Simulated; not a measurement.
# ZnS with potassium replacing Zn — gradients around a point defect

Defect: potassium replacing Zn, cell charge -1, 54 atoms; a supercell of ZnS (zinc blende type, F-43m) built from an entry of the Crystallography Open Database (COD), with the ions relaxed around the defect (PBE).

```cif
data_KZn26S27
_symmetry_space_group_name_H-M 'F-43m'
_symmetry_Int_Tables_number 216
_cell_length_a 16.2120
_cell_length_b 16.2120
_cell_length_c 16.2120
_cell_angle_alpha 90.000
_cell_angle_beta 90.000
_cell_angle_gamma 90.000
loop_
_atom_site_label
_atom_site_type_symbol
_atom_site_symmetry_multiplicity
_atom_site_Wyckoff_symbol
_atom_site_fract_x
_atom_site_fract_y
_atom_site_fract_z
K K 4 a 0.5000 0.0000 0.5000
Zn2 Zn 48 h 0.6683 0.0006 0.6683
Zn5 Zn 16 e 0.8335 0.8335 0.6665
Zn9 Zn 16 e 0.1671 0.6671 0.8329
Zn15 Zn 24 f 0.0000 0.6673 0.0000
S28 S 16 e 0.4031 0.0969 0.4031
S30 S 24 g 0.7500 0.0834 0.7500
S32 S 48 h 0.7498 0.9164 0.5836
S41 S 4 d 0.7500 0.7500 0.7500
S45 S 16 e 0.0834 0.5834 0.9166
```

One atom of each set is listed; the run and its k-mesh use a cell of 54 atoms with edges of 11.46, 11.46, 11.46 Å.

Computed with an electronic-structure code: DFT, r2SCAN, plane waves and PAW, scalar-relativistic, 500 eV cutoff, Γ-centred 2×2×2 k-points, Fermi–Dirac smearing 0.01 eV, cell charge -1.

Conventions: |V_zz| ≥ |V_yy| ≥ |V_xx|, η = (V_xx − V_yy)/V_zz, C_Q = eQV_zz/h.

Moments used: Q(39K) = 60.30 mb; Q(33S) = -69.40 mb; Q(67Zn) = 122.0 mb.

**Question.** What gradients do the nuclei at and around the defect feel?

**Answer.** The run is not spin-polarised.

| site | atoms alike | distance (Å) | V_zz (10²¹ V/m²) | η | C_Q (MHz) |
| --- | --- | --- | --- | --- | --- |
| K | 1 | 0.00 | 0.00 | – | 0 |
| S28 | 4 | 2.72 | -12.81 | 0.00 | 21.5 |
| Zn2 | 12 | 3.86 | 2.15 | 0.81 | 6.35 |
| S32 | 12 | 4.48 | 0.35 | 0.29 | -0.592 |
| Zn15 | 6 | 5.39 | -0.22 | 0.75 | -0.652 |
| S30 | 6 | 5.89 | -2.97 | 0.08 | 4.99 |
| Zn9 | 4 | 6.62 | 0.72 | 0.00 | 2.12 |
| S41 | 1 | 7.02 | 0.00 | – | 0 |

The nearest sites are listed, then the nearest (where missing) and the farthest of each element: 8 of 10 sites, with |V_zz| up to 0.38 on the others.

In the pure host every site is cubic and has no gradient, so all of these come from the defect and its images.

The impurity has 4 S at 2.72 Å.

The defect repeats with the cell of 54 atoms, so it feels its images. S30, Zn9 and S41 lie about as near to a second image as to the first, so V_zz and η there (zeros too) aren't those beside a lone defect. The relaxation keeps the site symmetry -43m of the start, so the impurity can't leave its site; a start off the site could end lower. A uniform background compensates the cell's charge. With these PAW files V_zz is typically within 2 to 3 % of all-electron values, but misses above 10 % occur on Zn.

Cost: the run behind this (54 atoms in its input) took 89 s on 4 threads of Arm Neoverse V1, with a peak memory of 6.8 GiB. The command was `dft run input.yaml --threads 4 --pin off --max-ram 8192MiB --backend cpu --events-out ev --progress --plain --runs-dir out`. The machine was shared, so the time is rough. The program was a development build.
